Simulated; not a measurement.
An input:

```yaml
crystal:
  lattice:
    - [0.0, 3.440758771, 3.440758771]
    - [3.440758771, 0.0, 3.440758771]
    - [3.440758771, 3.440758771, 0.0]
  atoms:
    - { symbol: Tl, position: [0.125, 0.125, 0.125] }
    - { symbol: Tl, position: [0.875, 0.875, 0.875] }
hamiltonian:
  xc: pbesol
  pseudopotentials:
    kind: paw
    paw:
      Tl: "pseudopotentials/Tl.paw"
basis:
  ecutwfc: 420
  fft_grid_basis: typed
kpoints:
  mp_grid: { grid: [13, 13, 13], shift: [0, 0, 0] }
magnetization:
  spin_polarized: false
scf:
  occupations: { method: fermi_dirac, width: 0.1 }
```

Terminal output

```
Warning: the record states the generating functional pbe (its physics header spells it `PBE`), which answers neither for hamiltonian.xc's functional nor for the pbesol family's — results may be inconsistent (PPs are generated against a specific XC)
Engine: dft, aarch64-unknown-linux-gnu
Pseudopotentials: kind: paw
Pseudopotential: Tl, paw, valence charge 13, recommended cutoff 420 eV (normal) 
Functional definition: PBEsol
  exchange = pbesol_x
  correlation = pbesol_c
Crystal: 2 atoms, lattice volume = 81.469 Å³
Basis set: ecut = 420 eV, 1639 PW (Γ)
Bands: 17, of which v1, the nominal top of the filled ones, is band 13 counted from 1 (12 counted from 0)
Symmetry: 48 space group operations
Space group: Fd-3m (ITA 227), of the structure as read, at distance tolerance 4.3e-5 Å
k-points: 84 of 2197
Non-local potential: Tl, projectors of the file, l = 0: 2, l = 1: 2, l = 2: 2, l = 3: 1
PAW form: soft (Blöchl's): semilocal exchange-correlation on the pseudo side does not see the compensation charge
PAW frozen core: Tl, regenerated for the run's functional, and the local potential with it (the file was generated under x = pbe(κ = 0.804, μ = 0.2195149727645171), c = pbe(β = 0.06672455060314922))
PAW one-centre angular grid: Tl, 590 points (default); XC on 64 Gauss nodes
Initial density: superposition of atomic densities (neutral atoms: chi_scale 0, normalization atom), corrected by the library's trained network
Initial wavefunctions: pseudopotential atomic-orbital guess
Functional: x = pbesol(κ = 0.804, μ = 0.12345679012345678), c = pbesol(β = 0.046)
SCF iter   1: F=—  HF=-22590.492616 eV  |F-HF|=—  |Δ(HF+E_count)|=         —  Δρ=2.76e-3  dr2=8.71e-3  ethr=1.77e-3  ⟨swp⟩=5.8  Hψ=7422  notcnv=0
SCF iter   2: F=—  HF=-22590.491289 eV  |F-HF|=—  |Δ(HF+E_count)|=   1.33e-3  Δρ=2.05e-3  dr2=2.84e-3  ethr=3.35e-5  ⟨swp⟩=2.0  Hψ=3190  notcnv=0
SCF iter   3: F=—  HF=-22590.490318 eV  |F-HF|=—  |Δ(HF+E_count)|=   9.71e-4  Δρ=4.30e-4  dr2=3.41e-4  ethr=1.09e-5  ⟨swp⟩=2.0  Hψ=2508  notcnv=0
SCF iter   4: F=—  HF=-22590.490286 eV  |F-HF|=—  |Δ(HF+E_count)|=   3.24e-5  Δρ=7.77e-5  dr2=9.74e-6  ethr=1.31e-6  ⟨swp⟩=2.7  Hψ=2493  notcnv=0
SCF iter   5: F=—  HF=-22590.490286 eV  |F-HF|=—  |Δ(HF+E_count)|=   3.72e-7  Δρ=1.25e-5  dr2=1.31e-7  ethr=3.75e-8  ⟨swp⟩=2.2  Hψ=1836  notcnv=0
SCF iter   6: F=-22590.490286 eV  HF=-22590.490286 eV  |F-HF|=1.64e-9  |Δ(HF+E_count)|=   1.31e-7  Δρ=1.38e-6  dr2=1.24e-9  ethr=3.85e-10  ⟨swp⟩=2.0  Hψ=2856  notcnv=0
SCF 1 converged in 6 iterations: F = -22590.490286 eV  dr2 = 1.24e-9
SCF converged after 6 iterations
Free energy (F): -22590.490286 eV
Harris-Foulkes:  -22590.490286 eV  (|F-HF|=1.64e-9)
Internal energy: -22590.438732 eV  (E = F + TS)
E sigma→0 (E₀):  -22590.464509 eV
Entropy (-TS):   -0.051554 eV (-25.777 meV/atom)
Fermi energy:    5.849523 eV
--- Per-component energies (eV) ---
  E_band       = -101.820523
  E_kinetic    = 666.740110
  E_local      = -2421.594233  (includes V_loc(G=0)·N_el)
  E_nonlocal   = 638.155555
  E_hartree    = 922.945695
  E_xc         = -456.234291
  E_vxc        = -282.740282  (∫ρ·V_xc dr)
  E_paw        = -20035.572043  (= ΣΔE_a)
  E_vpaw       = -548.274449  (= ΣTr[D̂ρ^β])
  E_aug_tail   = 0.000068  (compensation charges beyond the density's cutoff)
  E_ewald      = -1904.956123
  E_core_change = 0.076530  (= ΣΔE_core)
  E_smearing   = -0.051554  (= −TS)
  E_closure    = -0.000000  (closes the sum)
  Σ components = -22590.490286   (vs F -22590.490286, Δ=0.00e0)
```

Run time: the run behind this (2 atoms in its input) took 3.1 s of wall time on 2 threads of Arm Neoverse V1. The host was shared with other jobs. The program was a development build.
